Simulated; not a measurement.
The calculation used an electronic-structure code, DFT PBE, scalar-relativistic, plane waves, PAW. Settings: cutoff 420 eV, Γ-centred meshes spaced at most about 0.3 Å⁻¹, and about 0.25 Å⁻¹ or finer for metals (2π included), Gaussian smearing. Spin is collinear in cells that carry moments; the others ran without spin or lost their moments.

Temperature and zero-point effects are left out.

**Question.** Which of these relaxed structures of Mn3B2P is the lowest in energy?
1.
(opposed moments near 1.7 μB)
```cif
data_structure
_symmetry_space_group_name_H-M 'P-3m1'
_symmetry_Int_Tables_number 164
_cell_length_a 2.9244
_cell_length_b 2.9244
_cell_length_c 8.1988
_cell_angle_alpha 90.000
_cell_angle_beta 90.000
_cell_angle_gamma 120.000
_cell_volume 60.72
loop_
_atom_site_label
_atom_site_type_symbol
_atom_site_symmetry_multiplicity
_atom_site_Wyckoff_symbol
_atom_site_fract_x
_atom_site_fract_y
_atom_site_fract_z
_atom_site_occupancy
Mn1 Mn 2 d 0.33333 0.66667 0.71545 1
Mn2 Mn 1 a 0.00000 0.00000 0.00000 1
B1 B 2 d 0.33333 0.66667 0.14805 1
P1 P 1 b 0.00000 0.00000 0.50000 1
```

2.
(parallel moments up to 1.9 μB)
```cif
data_structure
_symmetry_space_group_name_H-M 'P-4m2'
_symmetry_Int_Tables_number 115
_cell_length_a 3.1266
_cell_length_b 3.1266
_cell_length_c 5.8634
_cell_angle_alpha 90.000
_cell_angle_beta 90.000
_cell_angle_gamma 90.000
_cell_volume 57.32
loop_
_atom_site_label
_atom_site_type_symbol
_atom_site_symmetry_multiplicity
_atom_site_Wyckoff_symbol
_atom_site_fract_x
_atom_site_fract_y
_atom_site_fract_z
_atom_site_occupancy
Mn1 Mn 2 g 0.00000 0.50000 0.36424 1
Mn2 Mn 1 b 0.50000 0.50000 0.00000 1
B1 B 2 g 0.00000 0.50000 0.72389 1
P1 P 1 a 0.00000 0.00000 0.00000 1
```

3.
(parallel moments up to 1.6 μB, with smaller opposite ones on B)
```cif
data_structure
_symmetry_space_group_name_H-M 'P6/mmm'
_symmetry_Int_Tables_number 191
_cell_length_a 5.1077
_cell_length_b 5.1077
_cell_length_c 2.8751
_cell_angle_alpha 90.000
_cell_angle_beta 90.000
_cell_angle_gamma 120.000
_cell_volume 64.96
loop_
_atom_site_label
_atom_site_type_symbol
_atom_site_symmetry_multiplicity
_atom_site_Wyckoff_symbol
_atom_site_fract_x
_atom_site_fract_y
_atom_site_fract_z
_atom_site_occupancy
Mn1 Mn 3 f 0.50000 0.00000 0.00000 1
B1 B 2 d 0.33333 0.66667 0.50000 1
P1 P 1 a 0.00000 0.00000 0.00000 1
```

4.
(no moments)
```cif
data_structure
_symmetry_space_group_name_H-M 'P4/mmm'
_symmetry_Int_Tables_number 123
_cell_length_a 2.6400
_cell_length_b 2.6400
_cell_length_c 7.6769
_cell_angle_alpha 90.000
_cell_angle_beta 90.000
_cell_angle_gamma 90.000
_cell_volume 53.51
loop_
_atom_site_label
_atom_site_type_symbol
_atom_site_symmetry_multiplicity
_atom_site_Wyckoff_symbol
_atom_site_fract_x
_atom_site_fract_y
_atom_site_fract_z
_atom_site_occupancy
Mn1 Mn 1 a 0.00000 0.00000 0.00000 1
Mn2 Mn 2 g 0.00000 0.00000 0.68608 1
B1 B 2 h 0.50000 0.50000 0.85806 1
P1 P 1 d 0.50000 0.50000 0.50000 1
```

**Answer.** 1. The next of these, cell 2, lies 36 meV/atom higher. Forms: cell 1 P-3m1; cell 2 P-4m2; cell 3 P6/mmm; cell 4 P4/mmm. Counting B or P atoms around Mn (for each partner element, those within 1.25 times its shortest distance or 1.15 times the sum of covalent radii, where it is the nearest in units of that sum or under 1.3; a slash parts the counts of unlike sites): cell 1 has Mn 6; cell 2 has Mn 7/8; cell 3 has Mn 6; cell 4 has Mn 8. All come from invented guesses.

For metals, differences of a few meV/atom aren't resolved. The magnetic state reached may not be the lowest. Cells relaxed within their symmetry can be saddle points. Some candidate types were left out of the draw beforehand, so a known form may be missing.
